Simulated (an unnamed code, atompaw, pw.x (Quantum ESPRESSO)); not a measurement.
# Equation-of-state test of one PAW (atompaw) potential (tantalum)

```json
{
 "Element": "Ta",
 "Generator": "atompaw 4.2.0.5",
 "Type": "PAW",
 "Functional": "LDA (PW92)",
 "Relativity": "scalar-relativistic",
 "Frozen core": "[Kr] 4d10",
 "Valence charge": "27",
 "Reference configuration": "4f14 5s2 5p6 5d3.5 6s1.5 6p0",
 "Partial waves": "5s (bound); 6s (bound); 5p (bound); 6p (bound, empty); 5d (bound); 5d channel at 1.95 Ry; 4f (bound); 4f channel at -1.15 Ry",
 "Local potential": "ultrasoft scheme with l = 4 at -0.5 Ry, radius 1.75 bohr",
 "Core correction": "smooth core density matched at 1.35 bohr",
 "Augmentation charge": "sinc compensation charge, radius 2.05 bohr; PAW radius 2.40 bohr; waves and projectors: bloechl"
}
```

Crystal test: bcc Ta in pw.x 7.5, no spin, 14³ k-points, Fermi–Dirac smearing 0.01 Ry, cutoffs 100/900 Ry. The reference is all-electron LAPW (unnamed code) with the same functional, mesh and smearing; V0 and B0 come from Birch–Murnaghan fits to the pressures at five volumes. Errors are pseudo minus all-electron; Δ is the rms difference of the E(V) curves that follow from these fits, minima aligned, over ±6 % about the mean V0. Mesh and smearing are coarse, so the numbers serve the comparison and aren't converged zero-temperature values; the lattice is a test structure that the element need not adopt.

```json
{"V (Å³/atom)": "16.272", "P all-electron (GPa)": "13.97", "P pseudo (GPa)": "13.60"}
{"V (Å³/atom)": "16.700", "P all-electron (GPa)": "7.30", "P pseudo (GPa)": "6.96"}
{"V (Å³/atom)": "17.128", "P all-electron (GPa)": "1.38", "P pseudo (GPa)": "1.06"}
{"V (Å³/atom)": "17.556", "P all-electron (GPa)": "-3.88", "P pseudo (GPa)": "-4.22"}
{"V (Å³/atom)": "17.984", "P all-electron (GPa)": "-8.54", "P pseudo (GPa)": "-8.86"}
```

All-electron: a0 = 3.255 Å (V0 = 17.24 Å³/atom), B0 = 217.7 GPa.

Pseudopotential: mean pressure error (GPa): -0.34; a0 (Å): 3.253; a0 error (%): -0.05; B0 error (%): +0.4; Δ (meV/atom): 1.3.

Q: At the middle volume, how do free energy and pressure move when the wave cutoff is lowered (ecutrho held at 900 Ry)?

A:

```tsv
cutoff (Ry)	shift of F (meV/atom)	shift of P (GPa)
45	+680.4	-28.64
60	+65.8	-3.79
80	+3.0	-0.21
```

The run at the middle volume (104 k-points, 9 iterations) took about 71 s on one core of a shared host (Intel(R) Xeon(R) Platinum 8488C, 96 threads, 744 GiB, load 39).
